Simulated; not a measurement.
All numbers below come from DFT PBE, scalar-relativistic, plane waves, PAW. All cells share a 420 eV cutoff and Γ-centred k meshes spaced at most about 0.3 Å⁻¹ (about 0.25 or finer for metals, 2π included). Spin is collinear in cells that carry moments; the others ran without spin or lost their moments.

All energies are static (0 K, no zero-point motion).

Task: Which of these relaxed structures of AlCrBN2 is the lowest in energy?
1.
(no moments)
```cif
data_structure
_symmetry_space_group_name_H-M 'P4/mmm'
_symmetry_Int_Tables_number 123
_cell_length_a 3.5099
_cell_length_b 3.5099
_cell_length_c 6.2082
_cell_angle_alpha 90.000
_cell_angle_beta 90.000
_cell_angle_gamma 90.000
_cell_volume 76.48
loop_
_atom_site_label
_atom_site_type_symbol
_atom_site_symmetry_multiplicity
_atom_site_Wyckoff_symbol
_atom_site_fract_x
_atom_site_fract_y
_atom_site_fract_z
_atom_site_occupancy
Al1 Al 1 b 0.00000 0.00000 0.50000 1
Cr1 Cr 1 d 0.50000 0.50000 0.50000 1
B1 B 1 c 0.50000 0.50000 0.00000 1
N1 N 2 h 0.50000 0.50000 0.78518 1
```

2.
(parallel moments up to 0.7 μB)
```cif
data_structure
_symmetry_space_group_name_H-M 'P4/mmm'
_symmetry_Int_Tables_number 123
_cell_length_a 2.8622
_cell_length_b 2.8622
_cell_length_c 5.4059
_cell_angle_alpha 90.000
_cell_angle_beta 90.000
_cell_angle_gamma 90.000
_cell_volume 44.29
loop_
_atom_site_label
_atom_site_type_symbol
_atom_site_symmetry_multiplicity
_atom_site_Wyckoff_symbol
_atom_site_fract_x
_atom_site_fract_y
_atom_site_fract_z
_atom_site_occupancy
Al1 Al 1 b 0.00000 0.00000 0.50000 1
Cr1 Cr 1 a 0.00000 0.00000 0.00000 1
B1 B 1 d 0.50000 0.50000 0.50000 1
N1 N 2 h 0.50000 0.50000 0.21453 1
```

Result: 1. The other, cell 2, lies 0.63 eV/atom higher. Forms: cell 1 P4/mmm; cell 2 P4/mmm. Both come from invented guesses. Even the lowest of the cells shown lies +0.11 eV/atom against the elements.

The magnetic state reached may not be the lowest. Cells relaxed within their symmetry can be saddle points. Some candidate types were left out of the draw beforehand, so a known form may be missing.
